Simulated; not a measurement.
Nb started on an Al site in zincblende AlP, 64 atoms, charge 0

The calculation used DFT, PBEsol, PAW, plane waves.

Command:

```sh
dft run in.yaml --threads 12 --pin off --max-ram 22800MiB --runs-dir r --events-out ev --progress --plain
```

The input less its lattice and atoms (starting moments on atoms near the defect: 2 μB in all):

```yaml
crystal:
  symmetry: { detect: false }
kpoints:
  mp_grid: { grid: [1, 1, 1], shift: [0.25, 0.25, 0.25] }
hamiltonian:
  xc: pbesol
magnetization:
  spin_polarized: true
scf:
  occupations: { method: fermi_dirac, width: 0.01 }
relax:
  f_tol: 0.03
  max_steps: 80
  escape_saddle: false
  adjacent_minimum: "off"
output:
  forces: true
  eigenvalues: true
  populations: true
  write_density: true
  write_potential: true
  elf: true
  volumetric_format: npy
```

Start:

```
Al Nb P
1.0
    10.94000    0.00000    0.00000
     0.00000   10.94000    0.00000
     0.00000    0.00000   10.94000
Al Nb P
31 1 32
Direct
  0.00055 0.00176 0.00008
  0.99852 0.99832 0.49749
  0.00294 0.49976 0.00161
  0.00148 0.49763 0.50023
  0.49802 0.99964 0.99705
  0.49776 0.00287 0.49944
  0.49882 0.50352 0.99712
  0.25223 0.25174 0.00222
  0.24973 0.24755 0.49839
  0.25070 0.74942 0.00223
  0.25233 0.74803 0.50015
  0.74943 0.25278 0.00028
  0.74955 0.24941 0.50104
  0.75131 0.75139 0.00068
  0.75110 0.74935 0.50158
  0.24853 0.99670 0.24748
  0.24957 0.99466 0.75095
  0.24969 0.49995 0.25310
  0.25191 0.49624 0.74902
  0.74924 0.00158 0.24989
  0.74911 0.99967 0.74979
  0.74831 0.49985 0.24964
  0.75096 0.50098 0.75053
  0.99822 0.24708 0.25104
  0.00258 0.24965 0.75144
  0.00359 0.75038 0.25036
  0.99714 0.74701 0.74765
  0.49770 0.25155 0.24771
  0.50032 0.25196 0.75374
  0.49683 0.74999 0.24823
  0.49915 0.74861 0.75122
  0.50447 0.49705 0.49829
  0.12115 0.12193 0.12421
  0.12671 0.12386 0.62737
  0.12262 0.62736 0.12946
  0.12424 0.62550 0.62616
  0.62500 0.12504 0.12328
  0.62507 0.12649 0.62756
  0.62488 0.62617 0.12261
  0.62592 0.62251 0.62823
  0.37599 0.37584 0.12391
  0.37779 0.37881 0.62485
  0.37657 0.87543 0.12773
  0.37481 0.87406 0.62592
  0.87426 0.37609 0.12588
  0.87558 0.37695 0.62546
  0.87412 0.87353 0.12349
  0.87248 0.87504 0.62388
  0.37415 0.12464 0.37718
  0.37477 0.12607 0.87762
  0.37416 0.62455 0.37517
  0.37547 0.62578 0.87472
  0.87582 0.12553 0.37529
  0.87690 0.12439 0.87378
  0.87509 0.62667 0.37193
  0.87105 0.62431 0.87784
  0.12276 0.37443 0.37610
  0.12256 0.37433 0.87696
  0.12567 0.87624 0.37347
  0.12554 0.87623 0.87463
  0.62487 0.37887 0.37436
  0.62648 0.37470 0.87658
  0.62419 0.87602 0.37573
  0.62354 0.87506 0.87610
```

Steps:

```json
{"step": "start", "energy less the first (eV)": "0.000", "largest force component (eV/Å)": "1.504"}
{"step": "1", "energy less the first (eV)": "-0.558", "largest force component (eV/Å)": "0.237"}
{"step": "2", "energy less the first (eV)": "-0.611", "largest force component (eV/Å)": "0.030"}
{"step": "3", "energy less the first (eV)": "-0.611", "largest force component (eV/Å)": "0.030"}
```

A structure on the way, about -0.61 eV from the start:

```
Al Nb P
1.0
    10.94000    0.00000    0.00000
     0.00000   10.94000    0.00000
     0.00000    0.00000   10.94000
Al Nb P
31 1 32
Direct
  0.99974 0.00017 0.99996
  0.99979 0.99998 0.50039
  0.99980 0.50027 0.00016
  0.99970 0.49976 0.49999
  0.50021 0.00026 0.99985
  0.49973 0.00012 0.49999
  0.49988 0.50015 0.00007
  0.24993 0.24983 0.00057
  0.24834 0.24814 0.50023
  0.25005 0.75017 0.00041
  0.24821 0.75122 0.50083
  0.74993 0.25008 0.00033
  0.75110 0.24850 0.50104
  0.74985 0.75026 0.00040
  0.75124 0.75136 0.49983
  0.24949 0.99977 0.25010
  0.24977 0.99945 0.75019
  0.24777 0.49974 0.24863
  0.24810 0.50038 0.75144
  0.74972 0.99957 0.25022
  0.74982 0.00000 0.75005
  0.75098 0.50069 0.24862
  0.75163 0.49944 0.75194
  0.99980 0.24966 0.25021
  0.99987 0.24985 0.75034
  0.99960 0.74989 0.25010
  0.99983 0.74987 0.75019
  0.49947 0.24802 0.24808
  0.50044 0.24861 0.75163
  0.50016 0.75102 0.24886
  0.49940 0.75165 0.75197
  0.50035 0.49999 0.50037
  0.12484 0.12491 0.12528
  0.12438 0.12412 0.62590
  0.12431 0.62561 0.12463
  0.12456 0.62488 0.62524
  0.62552 0.12426 0.12455
  0.62479 0.12480 0.62536
  0.62484 0.62526 0.12498
  0.62855 0.62847 0.62910
  0.37486 0.37533 0.12511
  0.37200 0.37197 0.62824
  0.37500 0.87604 0.12458
  0.37502 0.87523 0.62524
  0.87584 0.37491 0.12471
  0.87541 0.37496 0.62552
  0.87512 0.87520 0.12523
  0.87550 0.87552 0.62554
  0.37466 0.12480 0.37497
  0.37453 0.12429 0.87589
  0.37172 0.62775 0.37235
  0.37467 0.62514 0.87547
  0.87548 0.12422 0.37516
  0.87474 0.12517 0.87516
  0.87513 0.62507 0.37522
  0.87549 0.62554 0.87598
  0.12475 0.37461 0.37537
  0.12435 0.37467 0.87628
  0.12410 0.87561 0.37506
  0.12495 0.87487 0.87537
  0.62799 0.37143 0.37187
  0.62510 0.37509 0.87569
  0.62476 0.87512 0.37536
  0.62541 0.87571 0.87577
```

End:

```xyz
64
Lattice="10.9400 0.0000 0.0000 0.0000 10.9400 0.0000 0.0000 0.0000 10.9400" Properties=species:S:1:pos:R:3 pbc="T T T"
Al   10.9372    0.0019   10.9396
Al   10.9377   10.9398    5.4744
Al   10.9378    5.4730    0.0017
Al   10.9368    5.4674    5.4699
Al    5.4723    0.0028   10.9384
Al    5.4670    0.0013    5.4699
Al    5.4687    5.4716    0.0008
Al    2.7342    2.7331    0.0062
Al    2.7169    2.7147    5.4725
Al    2.7356    8.2068    0.0045
Al    2.7154    8.2184    5.4791
Al    8.2042    2.7359    0.0036
Al    8.2170    2.7186    5.4814
Al    8.2034    8.2078    0.0044
Al    8.2186    8.2199    5.4681
Al    2.7294   10.9375    2.7361
Al    2.7325   10.9340    8.2071
Al    2.7106    5.4672    2.7200
Al    2.7142    5.4742    8.2208
Al    8.2019   10.9353    2.7374
Al    8.2030    0.0000    8.2055
Al    8.2157    5.4775    2.7199
Al    8.2228    5.4639    8.2262
Al   10.9378    2.7313    2.7373
Al   10.9386    2.7334    8.2087
Al   10.9356    8.2038    2.7361
Al   10.9381    8.2036    8.2071
Al    5.4642    2.7133    2.7140
Al    5.4748    2.7198    8.2228
Al    5.4717    8.2162    2.7225
Al    5.4634    8.2230    8.2265
Nb    5.4738    5.4698    5.4740
P     1.3658    1.3665    1.3706
P     1.3607    1.3579    6.8474
P     1.3599    6.8442    1.3635
P     1.3627    6.8362    6.8401
P     6.8432    1.3594    1.3626
P     6.8352    1.3653    6.8414
P     6.8358    6.8403    1.3673
P     6.8763    6.8755    6.8825
P     4.1010    4.1061    1.3687
P     4.0697    4.0694    6.8730
P     4.1025    9.5839    1.3629
P     4.1027    9.5750    6.8401
P     9.5817    4.1015    1.3643
P     9.5770    4.1021    6.8433
P     9.5738    9.5747    1.3700
P     9.5780    9.5782    6.8434
P     4.0988    1.3653    4.1022
P     4.0974    1.3597    9.5822
P     4.0666    6.8676    4.0735
P     4.0989    6.8390    9.5776
P     9.5778    1.3590    4.1043
P     9.5697    1.3694    9.5742
P     9.5739    6.8383    4.1049
P     9.5779    6.8434    9.5832
P     1.3648    4.0982    4.1065
P     1.3604    4.0989    9.5865
P     1.3577    9.5792    4.1032
P     1.3669    9.5711    9.5765
P     6.8702    4.0634    4.0682
P     6.8386    4.1035    9.5800
P     6.8349    9.5738    4.1064
P     6.8420    9.5803    9.5809
```

The calculation finished and met its thresholds.

Time: 110 s of wall time on 12 threads of a Neoverse-N1 processor, on a host shared with other runs; peak host memory 2.9 GiB.

Q: How much energy did the relaxation gain, and which atom moved most?

A: 0.61 eV in 3 steps, from a start with small random displacements; atom 42 (P) moved 0.10 Å, the median atom 0.03 Å (drift of the whole cell removed).

The moment started at 2 μB and ended at 2.0 μB; no other spin state is shown. The one k point has no symmetry partners, which can distort the end along one axis.
